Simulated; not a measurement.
The calculation used DFT PBE, scalar-relativistic, plane waves, PAW, and for the lanthanide a 4f-in-core norm-conserving potential. All cells share a 770 eV cutoff and Γ-centred k meshes spaced at most about 0.3 Å⁻¹ (about 0.25 or finer for metals, 2π included). No spin polarisation.

Temperature and zero-point effects are left out.

Compare these two cells of Er4Br, each relaxed at this level.

A.

Space group I4/m (No. 87). a = 7.379 Å, b = 7.379 Å, c = 5.611 Å, α = 90.00°, β = 90.00°, γ = 90.00°
```csv
atom,site,symmetry,x,y,z
Er,8h,m..,0.1618,0.3616,0.0000
Br,2a,4/m..,0.0000,0.0000,0.0000
```

B.

Space group Cmmm (No. 65). a = 7.967 Å, b = 10.583 Å, c = 3.544 Å, α = 90.00°, β = 90.00°, γ = 90.00°
```json
{"atom": "Er", "site": "4j", "symmetry": "m2m", "x": "0.5000", "y": "0.7304", "z": "0.5000"}
{"atom": "Er", "site": "4g", "symmetry": "2mm", "x": "0.2047", "y": "0.0000", "z": "0.0000"}
{"atom": "Br", "site": "2c", "symmetry": "mmm", "x": "0.5000", "y": "0.0000", "z": "0.5000"}
```

Task: Which would you expect to be lower, and how large is the difference?

Result: B is lower, by 162 meV/atom. A has space group I4/m (No. 87), 30.5 Å³/atom and no gap on its mesh; B has space group Cmmm (No. 65), 29.9 Å³/atom and no gap. Counting Er atoms around Br (those within 1.25 times the shortest such distance or 1.15 times the sum of covalent radii, 1.27 where that leaves under three), A has Br 4 and B has Br 6. In A, around Er lie 1 Br at 2.92 Å, 1 Er at 3.14 Å, 6 Er at 3.50–3.58 Å, 2 Er at 3.81 Å, 2 Br at 3.89 Å and 2 Er at 4.13 Å; Br is surrounded by 4 Er at 2.92 Å. In B, Er on a site of symmetry m2m is surrounded by 1 Br at 2.85 Å, 6 Er at 3.43–3.54 Å and 6 Er at 4.01–4.10 Å; Er on a site of symmetry 2mm is surrounded by 2 Br at 2.95 Å, 7 Er at 3.26–3.54 Å and 4 Er at 4.10 Å; Br has 6 Er at 2.85–2.95 Å and 2 Br at 3.54 Å. Both come from invented guesses.

Cells relaxed within their symmetry can be saddle points.

The lanthanide is trivalent by construction, without f bands, f moments or other valences.
